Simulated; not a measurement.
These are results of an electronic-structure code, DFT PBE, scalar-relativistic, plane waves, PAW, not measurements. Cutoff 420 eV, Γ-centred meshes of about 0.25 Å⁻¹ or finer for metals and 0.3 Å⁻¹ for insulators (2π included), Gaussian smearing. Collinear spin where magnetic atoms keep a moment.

Temperature and zero-point effects are left out.

Two forms of V2SbAs3 were relaxed alike.

A. (no moments)

```
CELL_PARAMETERS angstrom
2.29491 1.32497 6.18688
-2.29491 1.32497 6.18688
0.00000 -2.64993 6.18688
ATOMIC_POSITIONS crystal
V 0.36929 0.36929 0.36929
V 0.63070 0.63070 0.63070
Sb 0.00000 0.00000 0.00000
As 0.23586 0.23586 0.23586
As 0.76414 0.76414 0.76414
As 0.50000 0.50000 0.50000
```

B. (ferromagnetic moments up to 0.8 μB)

```
CELL_PARAMETERS angstrom
3.72969 0.00000 0.00000
0.00000 3.72969 0.00000
0.00000 0.00000 7.52327
ATOMIC_POSITIONS crystal
V 0.50000 0.50000 0.24541
V 0.00000 0.00000 0.75551
Sb 0.50000 0.50000 0.61146
As 0.50000 0.00000 0.00413
As 0.00000 0.50000 0.00413
As 0.00000 0.00000 0.37937
```

Question: Which is lower in energy, and by how much?

Answer: B is lower, by 73 meV/atom. A has space group R-3m (No. 166), 18.8 Å³/atom and no gap on its mesh; B has space group P4mm (No. 99), 17.4 Å³/atom and no gap. Counting As or Sb atoms around V (for each partner element, those within 1.25 times its shortest distance or 1.15 times the sum of covalent radii, where it is the nearest in units of that sum or under 1.3; a plus sign parts groups by distance over the sum of covalent radii), A has V 5+3 and B has V 9. Their magnetic states differ too, which can make part of the margin. The denser one is the lower, and pressure would at first widen the difference. In A, around V lie 2 As at 2.43–2.48 Å, 3 Sb at 2.73 Å, 3 As at 2.89 Å and 3 V at 2.97 Å; around Sb lie 6 V at 2.73 Å and 6 As at 3.21 Å; As on a site of symmetry 3m is surrounded by 1 V at 2.48 Å, 3 V at 2.89 Å, 3 As at 2.94 Å and 3 Sb at 3.21 Å; 1 more site not described. In B, V on its first site has 4 As at 2.60 Å, 1 Sb at 2.75 Å and 4 As at 2.82 Å; Sb has 5 V at 2.75–2.85 Å and 4 As at 3.16 Å; As on a site of symmetry 2mm is surrounded by 4 V at 2.60–2.64 Å and 4 As at 2.64 Å; 2 more sites not described. Both come from trial cells of a structure search, whose lowest cell (P4mm, 18.0 Å³/atom) lies 42 meV/atom below the lower of the two.

Spin–orbit coupling, which can matter for Sb, is left out. Another magnetic order may lie lower. Trial moments fell under 0.15 μB along the way in R-3m; another start might hold them. Cells relaxed within their symmetry can be saddle points. Some structure types and database cells were kept out of the candidates from the start, so a known form may be missing.

Run times: 4 of the runs behind this (PBE cell relaxation; inputs of 6 atoms) needed 10 to 15 min of wall time each, on one thread of Intel Xeon at 2.5 GHz (Skylake/Cascade Lake). Launch command: `dft run input.yaml --threads 1 --pin off --max-ram 2560MiB --backend cpu --events-out ev --progress --plain --runs-dir out`. The hosts were shared, so the times are rough. The program was a development build.
